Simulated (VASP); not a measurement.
Input of a VASP 6.6.1 run:

Contents of INCAR:

```
SYSTEM = Ir
ALGO = Normal
EDIFF = 1E-6
ENCUT = 520
GGA = PS
ISIF = 2
ISMEAR = 0
LASPH = .True.
LCHARG = .True.
LELF = .True.
LREAL = .False.
LVHAR = .True.
LWAVE = .False.
NBANDS = 26
NELM = 100
PREC = Accurate
SIGMA = 0.1
```

Contents of KPOINTS:

```
k-points
0
Gamma
  6 6 4
  0 0 0
```

File POSCAR:

```
Ir
1.0
    2.5637447771     -1.6944391738      0.0000000000
    2.5637447771      1.6944391738      0.0000000000
    0.0000000000      0.0000000000      6.9120396747
Ir
4
Direct
    0.8500000000      0.1500000000      0.1170000000
    0.6500000000      0.3500000000      0.6170000000
    0.1500000000      0.8500000000      0.8830000000
    0.3500000000      0.6500000000      0.3830000000
```

Potentials or basis: VASP PAW PBE potentials, release 64 (Ir).

Command:

```console
$ cat potpaw_PBE.64/Ir/POTCAR > POTCAR
$ mpirun -np 1 vasp_std > vasp.out
```

Task: Predict the largest force.

Result: 16.686 eV/Å.

Task: Predict the pressure.

Result: 71.2 GPa.

Task: What does it give for the band gap on the k mesh?

Result: None (metal or under the smearing width).

Forces on the atoms (eV/Å):
```
Ir    0.000   9.678  13.593
Ir    0.000  -9.678  13.593
Ir    0.000  -9.678 -13.593
Ir    0.000   9.678 -13.593
```

Caveat: the k mesh is coarse (spacing up to 0.37 Å⁻¹), so the values aren't converged; the pressure on the cell as given is tens of GPa; the PAW data sets were made with another functional, which shifts forces and pressure a little. Spin-orbit coupling is left out, which matters for the levels of Ir.

The PBEsol single point behind this (4 atoms in its input) took 19 s of wall time on one MPI rank of Intel Xeon 6975P-C (Granite Rapids). The host was shared with other jobs, which can slow a run.
